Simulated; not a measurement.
Computed with DFT PBE, scalar-relativistic, plane waves, PAW. Settings: cutoff 420 eV, Γ-centred meshes spaced at most about 0.3 Å⁻¹, and about 0.25 Å⁻¹ or finer for metals (2π included), Gaussian smearing. No spin polarisation.

These are static total energies at zero pressure.

**Question.** Which of these relaxed structures of BeZn5Te6 is the lowest in energy?
A.

```cif
data_structure
_symmetry_space_group_name_H-M 'P4/mmm'
_symmetry_Int_Tables_number 123
_cell_length_a 4.0187
_cell_length_b 4.0187
_cell_length_c 17.5924
_cell_angle_alpha 90.000
_cell_angle_beta 90.000
_cell_angle_gamma 90.000
_cell_volume 284.12
loop_
_atom_site_label
_atom_site_type_symbol
_atom_site_symmetry_multiplicity
_atom_site_Wyckoff_symbol
_atom_site_fract_x
_atom_site_fract_y
_atom_site_fract_z
_atom_site_occupancy
Be1 Be 1 c 0.50000 0.50000 0.00000 1
Zn1 Zn 2 g 0.00000 0.00000 0.83600 1
Zn2 Zn 2 h 0.50000 0.50000 0.33868 1
Zn3 Zn 1 b 0.00000 0.00000 0.50000 1
Te1 Te 1 a 0.00000 0.00000 0.00000 1
Te2 Te 2 h 0.50000 0.50000 0.14244 1
Te3 Te 2 g 0.00000 0.00000 0.32125 1
Te4 Te 1 d 0.50000 0.50000 0.50000 1
```

B.

```cif
data_structure
_symmetry_space_group_name_H-M 'P-4m2'
_symmetry_Int_Tables_number 115
_cell_length_a 4.3034
_cell_length_b 4.3034
_cell_length_c 18.3426
_cell_angle_alpha 90.000
_cell_angle_beta 90.000
_cell_angle_gamma 90.000
_cell_volume 339.69
loop_
_atom_site_label
_atom_site_type_symbol
_atom_site_symmetry_multiplicity
_atom_site_Wyckoff_symbol
_atom_site_fract_x
_atom_site_fract_y
_atom_site_fract_z
_atom_site_occupancy
Be1 Be 1 a 0.00000 0.00000 0.00000 1
Zn1 Zn 2 f 0.50000 0.50000 0.15798 1
Zn2 Zn 2 e 0.00000 0.00000 0.32894 1
Zn3 Zn 1 c 0.50000 0.50000 0.50000 1
Te1 Te 2 g 0.50000 0.00000 0.07178 1
Te2 Te 2 g 0.00000 0.50000 0.24341 1
Te3 Te 2 g 0.50000 0.00000 0.41447 1
```

**Answer.** B. The other, A, lies 0.32 eV/atom higher. Forms: B P-4m2; A P4/mmm. Counting Te atoms around Be and Zn (those within 1.25 times the shortest such distance or 1.15 times the sum of covalent radii; a plus sign parts nearer from farther groups; a slash parts the counts of unlike sites): B has Be 4, Zn 4; A has Be 2+4, Zn 4+2/5+1/6. Both come from invented guesses. Shaken at random and relaxed again, B came back.

These runs have no spin–orbit coupling, which can matter for Te. Cells without such a test can be saddle points. Some structure types and database cells were kept out of the candidates from the start, so a known form may be missing.
